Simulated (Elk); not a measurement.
Band table of SiOs (Pm-3m)

```
cell (Å)
  2.9468 0.0000 0.0000
  0.0000 2.9468 0.0000
  0.0000 0.0000 2.9468
atom  nuclear charge  fractional position
  1  76.00  0.0000 0.0000 0.0000
  2  14.00  0.5000 0.5000 0.5000
```

This is a prototype cell at a chosen volume, and whether it is the ground state is a separate question.

All numbers are PBE results (scalar-relativistic) from Elk 11.2.3 (with local patches), with a Γ-centred 12×12×12 k mesh, Fermi–Dirac smearing of 0.054 eV, R·Kmax = 7.5, lmax = 8, sphere radii Os 2.29, Si 2.29 bohr, no spin polarisation. Methods: all-electron APW+lo with Dirac cores.

This run: nuclear charges 76.0 and 14.0.

Spin–orbit coupling is left out of the bands (the Dirac cores keep it), which matters for the heavy atoms. Elk's basis wasn't converged run by run.

Path points, in fractions of the reciprocal vectors: Γ (0.000, 0.000, 0.000), X (0.000, 0.500, 0.000), M (0.500, 0.500, 0.000), R (0.500, 0.500, 0.500). The distance column jumps between branches of the path. Levels in eV from the Fermi level; bands 12 to 21, counted from the lowest band of the run. The gap is zero.

```
# k(1/Å) point b12 b13 b14 b15 b16 b17 b18 b19 b20 b21
0.000 Γ -14.01 -5.49 -5.49 -0.50 -0.50 -0.50 2.23 2.23 2.23 9.40
0.213 - -13.80 -5.48 -5.41 -1.04 -1.04 -0.45 1.56 2.91 2.91 9.30
0.426 - -13.19 -5.68 -5.17 -1.97 -1.97 -0.35 0.61 4.25 4.25 7.89
0.640 - -12.23 -6.53 -4.85 -2.77 -2.77 -0.21 0.55 5.77 5.77 6.47
0.853 - -10.98 -7.94 -4.55 -3.28 -3.28 -0.11 1.25 5.45 7.38 7.38
1.066 X -9.64 -9.38 -4.43 -3.46 -3.46 -0.06 1.70 5.07 8.87 8.87
1.279 - -9.65 -9.14 -4.30 -3.64 -3.37 -0.37 1.71 5.41 7.63 8.28
1.493 - -9.68 -8.46 -4.02 -3.99 -3.15 -1.07 1.66 5.68 5.76 7.86
1.706 - -9.74 -7.44 -4.34 -3.74 -2.85 -1.78 1.56 4.41 4.98 6.71
1.919 - -9.81 -6.25 -4.51 -3.98 -2.57 -2.28 1.49 3.83 4.29 5.86
2.132 M -9.84 -5.37 -4.55 -4.55 -2.44 -2.44 1.53 3.74 4.04 5.54
2.383 - -9.85 -6.35 -4.60 -3.81 -2.49 -2.33 1.46 3.57 4.65 5.97
2.635 - -10.40 -6.77 -4.76 -3.41 -2.49 -2.01 1.42 3.11 6.30 6.90
2.886 - -11.67 -5.99 -5.00 -3.39 -2.30 -1.54 1.54 2.75 6.78 7.55
3.137 - -12.89 -5.35 -5.25 -2.78 -1.80 -1.04 1.82 2.52 5.02 8.36
3.389 - -13.72 -5.43 -5.40 -1.32 -1.04 -0.65 2.11 2.33 3.17 9.35
3.640 Γ -14.01 -5.49 -5.49 -0.50 -0.50 -0.50 2.23 2.23 2.23 9.40
3.904 - -13.69 -5.40 -5.40 -1.37 -0.92 -0.92 2.52 2.52 2.65 9.91
4.167 - -12.79 -5.18 -5.18 -2.80 -1.87 -1.87 3.12 3.12 3.23 10.22
4.431 - -11.47 -5.14 -5.14 -3.73 -2.63 -2.63 3.44 3.73 3.73 8.86
4.695 - -10.07 -5.77 -5.77 -3.60 -2.33 -2.33 2.21 4.20 4.20 7.27
4.959 - -8.93 -6.64 -6.64 -2.13 -1.23 -1.23 -0.22 4.27 4.27 7.39
5.223 - -8.00 -7.26 -7.26 -2.56 0.26 0.26 0.49 3.52 3.52 7.78
5.486 R -7.47 -7.47 -7.47 -3.56 1.69 1.69 2.27 2.27 2.27 7.70
5.738 - -7.96 -7.29 -7.25 -2.64 0.07 0.15 1.66 2.27 4.05 7.63
5.989 - -8.74 -6.80 -6.76 -2.01 -1.52 -0.62 0.37 2.14 6.08 7.40
6.240 - -9.30 -7.03 -5.93 -2.79 -2.70 -1.07 1.95 1.95 7.01 7.20
6.492 - -9.57 -8.13 -4.89 -3.70 -2.29 -1.72 1.79 4.72 6.40 7.26
6.743 - -9.64 -9.05 -4.25 -3.90 -3.14 -0.53 1.71 5.54 7.41 7.99
6.994 X -9.64 -9.38 -4.43 -3.46 -3.46 -0.06 1.70 5.07 8.87 8.87
8.502 R -7.47 -7.47 -7.47 -3.56 1.69 1.69 2.27 2.27 2.27 7.70
8.768 - -8.06 -7.21 -7.21 -2.55 -0.73 1.58 1.58 1.66 3.52 7.61
9.035 - -8.97 -6.46 -6.46 -3.18 -0.40 0.12 0.12 1.60 3.81 7.30
9.301 - -9.61 -5.36 -5.36 -4.80 -1.47 -1.47 1.55 2.15 3.78 6.60
9.568 M -9.84 -5.37 -4.55 -4.55 -2.44 -2.44 1.53 3.74 4.04 5.54
```

The Elk run behind this (2 atoms in its input) took 31 s (wall time) on one thread of Arm Neoverse V1. The command was `OMP_NUM_THREADS=1 elk`. The host was shared with other jobs, which can slow a run.
